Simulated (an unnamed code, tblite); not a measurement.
## A script for CsH (GFN1-xTB)

These are simulated results from tblite 0.8.0, not measurements. The cell was built from a prototype and was relaxed with r2SCAN in plane waves (unnamed code). Not every such cell is a known phase. All runs are without spin polarisation.

Space group P6_3/mmc (No. 194), hexagonal; conventional cell a = 4.368 Å, c = 7.849 Å, 32.43 Å³ an atom. Around Cs lie 6 H at 3.20 Å; around H lie 6 Cs at 3.20 Å.

tblite solves periodic systems at the zone centre alone, so the script builds a cluster of 3×3×1 conventional cells (36 atoms), which folds in a coarse mesh of k points.

The script, run.py:

```python
import json
from ase import Atoms
from ase.build import make_supercell
from ase.units import Bohr, GPa, Hartree
from tblite.interface import Calculator

atoms = Atoms(['Cs', 'Cs', 'H', 'H'],
              cell=[[4.368229, 0.0, -0.0], [-2.184114, 3.782997, -0.0], [-0.0, -0.0, 7.84906]],
              scaled_positions=[[0.0, -0.0, -0.0], [0.0, -0.0, 0.5], [0.333333, 0.666667, 0.25], [0.666667, 0.333333, 0.75]],
              pbc=True)
cluster = make_supercell(atoms, [[3, 0, 0], [0, 3, 0], [0, 0, 1]])
calc = Calculator('GFN1-xTB', cluster.numbers, cluster.positions / Bohr, lattice=cluster.cell[:] / Bohr, periodic=cluster.pbc)
calc.set('temperature', 0.02 / Hartree)
calc.set('max-iter', 150)
res = calc.singlepoint()
levels = res.get('orbital-energies') * Hartree
nv = round(res.get('orbital-occupations').sum() / 2)
cells = len(cluster) // len(atoms)
out = {'energy_per_cell': res.get('energy') * Hartree / cells, 'homo': levels[nv - 1], 'lumo': levels[nv],
       'stress': (-res.get('virial') * Hartree / cluster.get_volume() / GPa).tolist(), 'charges': res.get('charges')[:len(atoms)].tolist(), 'electrons': 2 * nv / cells}
json.dump(out, open('results.json', 'w'))
for key, value in out.items():
    print(key, value)
```

Command: `python run.py`.

What it printed:

```
------------------------------------------------------------
  cycle        total energy    energy error   density error
------------------------------------------------------------
      1      15.16215556105   1.5133727E+01   5.7954552E-01
      2      1102.840807962   1.0876787E+03   1.5060004E+00
      3      3792.348279347   2.6895075E+03   2.4199023E+00
      4      154.3900854831  -3.6379582E+03   5.0262611E-01
      5      101.7470093704  -5.2643076E+01   4.6877578E-01
      6      174.5297047410   7.2782695E+01   4.9125278E-01
      7      42.42697135279  -1.3210273E+02   3.2799460E-01
      8      14.36977485953  -2.8057196E+01   2.5307083E-01
      9     -15.36490355194  -2.9734678E+01   7.2848852E-02
     10     -11.81652265809   3.5483809E+00   1.1637166E-01
     11     -13.98522191437  -2.1686993E+00   5.3976987E-02
     12     -15.30201845729  -1.3167965E+00   4.7214712E-02
     13     -16.16880421037  -8.6678575E-01   1.7996663E-02
     14     -16.43034030485  -2.6153609E-01   4.8052380E-03
     15     -16.42727415187   3.0661530E-03   2.8941694E-03
     16     -16.43378490728  -6.5107554E-03   1.5996885E-03
     17     -16.43394656522  -1.6165794E-04   9.4202684E-04
     18     -16.43385713025   8.9434974E-05   7.2397232E-04
     19     -16.43399439878  -1.3726853E-04   3.0459553E-04
     20     -16.43402211041  -2.7711631E-05   6.7006824E-05
     21     -16.43402343137  -1.3209580E-06   1.4507808E-06
     22     -16.43402343261  -1.2415846E-09   8.0592159E-07
------------------------------------------------------------

energy_per_cell -49.68806172869385
homo 71.83747187657836
lumo 77.39763635905878
stress [[-7.773954366919234, -0.01783895506336838, 0.007049746950952648], [-0.01783895506336836, -7.794602188784212, 0.007017097625181376], [0.007049746950952663, 0.007017097625181432, -3.625885729258832]]
charges [0.6888702571653281, 0.6943037441184476, -0.6982229998187485, -0.6998096197923265]
electrons 4.0
```

The cycle table is in hartree for the whole cluster, and the lines after it are in eV (the energy for one cell). The printed stress is in GPa and positive in compression, and the pressure is its mean diagonal.

GFN1-xTB gives a gap of 5.56 eV. On the same cell, plane-wave PBE (unnamed code, 12×12×4 k points and the special points) gives a gap of 2.29 eV and r2SCAN a gap of 2.60 eV; on shared hosts these took about 8.4 and 19 core-seconds on the 4-atom cell. Spin-orbit coupling, left out in all these runs, can cut or reorder the gap by tenths of an eV, up to about 1 eV with Pb or Bi. xTB was fitted to molecules, so gaps, charges and pressures of solids can be far off, and the gap also depends on the size of the cluster.

The same script was run on cells scaled at fixed shape and fractional coordinates:

| volume (Å³/atom) | energy (meV/atom) | pressure (GPa, positive in compression) | gap (eV) |
| --- | --- | --- | --- |
| 28.54 | -142.9 | -4.84 | 6.32 |
| 30.48 | -76.0 | -6.02 | 5.92 |
| 32.43 | 0.0 | -6.40 | 5.56 |
| 34.37 | 77.6 | -6.34 | 5.23 |
| 36.32 | 152.5 | -5.99 | 4.94 |

The minimum lies beyond the smallest of these volumes.

xTB was fitted mostly to molecules, and a small cluster samples few k points, so gaps, pressures and kinks along a curve can be far from a solid's.

The runs are scalar-relativistic, without spin-orbit coupling.
